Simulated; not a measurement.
The calculation used DFT PBE, scalar-relativistic, plane waves, PAW. Cutoff 420 eV, Γ-centred meshes of about 0.25 Å⁻¹ or finer for metals and 0.3 Å⁻¹ for insulators (2π included), Gaussian smearing. No spin polarisation.

Relaxed structures of ZrH₂Cl₄, with energies over the first row. Coordination counts Cl or H atoms around Zr (for each partner element, those within 1.25 times its shortest distance or 1.15 times the sum of covalent radii, where it is the nearest in units of that sum or under 1.3).

| # | form | sites | V (Å³/atom) | coordination | ΔE (meV/atom) |
| --- | --- | --- | --- | --- | --- |
| 1 | Immm | Zr 2a; H 4j; Cl 4i, 4h | 29.0 | Zr 6 | 0 |
| 2 | I4/mmm | Zr 2a; H 4e; Cl 4e, 4c | 26.1 | Zr 6 | 132 |

A further structure, relaxed alike:

```cif
data_structure
_symmetry_space_group_name_H-M 'P 1'
_symmetry_Int_Tables_number 1
_cell_length_a 9.3673
_cell_length_b 8.2708
_cell_length_c 6.3552
_cell_angle_alpha 90.000
_cell_angle_beta 99.583
_cell_angle_gamma 90.000
_cell_volume 485.50
loop_
_atom_site_label
_atom_site_type_symbol
_atom_site_fract_x
_atom_site_fract_y
_atom_site_fract_z
_atom_site_occupancy
Zr1 Zr 0.00000 0.14957 0.25000 1
Zr2 Zr 0.00000 0.85043 0.75000 1
H1 H 0.52819 0.13201 0.79946 1
H2 H 0.47181 0.13201 0.70054 1
H3 H 0.47181 0.86799 0.20054 1
H4 H 0.52819 0.86799 0.29946 1
Cl1 Cl 0.83140 0.33109 0.07131 1
Cl2 Cl 0.16859 0.33109 0.42869 1
Cl3 Cl 0.85162 0.09624 0.53742 1
Cl4 Cl 0.14838 0.09624 0.96258 1
Cl5 Cl 0.16859 0.66890 0.92869 1
Cl6 Cl 0.83140 0.66890 0.57131 1
Cl7 Cl 0.14838 0.90376 0.46258 1
Cl8 Cl 0.85162 0.90376 0.03742 1
```

Task: Where does it fall in the ranking, and at what energy?

Result: It is the lowest, 54 meV/atom below row 1, with space group P2/c (No. 13) and 34.7 Å³/atom. Counting Cl or H atoms around Zr, this cell and row 1 both have Zr 6. This cell and row 1 both hold H–H pairs as short as in free H₂ molecules. Zr is surrounded by 2 Cl at 2.33 Å, 2 Cl at 2.51 Å and 2 Cl at 2.70 Å; around H lies 1 H at 0.75 Å; around Cl on its first site lies 1 Zr at 2.33 Å; around Cl on its second site lie 1 Zr at 2.51 Å and 1 Zr at 2.70 Å.

No dispersion correction is applied, so the spacing and binding between layers, chains or molecules are poorly described (P2/c, Immm, I4/mmm), and this can change margins and order among such cells. With hydrogen, zero-point motion can shift such differences by 10 meV/atom or more. With atoms moved at random, row 1 and the further cell came back. Row 2 had no clear such test and can be a saddle point. Some types were kept out of the candidates beforehand, so the set may lack a known form.

Wall time of the runs, where recorded: PBE cell relaxation (3 runs, 7 to 14 atoms), 33 s to 11 min each on one thread; PBE phonon run, 11 min on 3 threads. They ran on Arm Neoverse V2. Launch command of the longest: `dft run input.yaml --threads 3 --pin off --max-ram 7680MiB --backend cpu --events-out ev --progress --plain --runs-dir out`. This isn't a like-for-like benchmark. The hosts were shared, so the times are rough. The program was a development build.
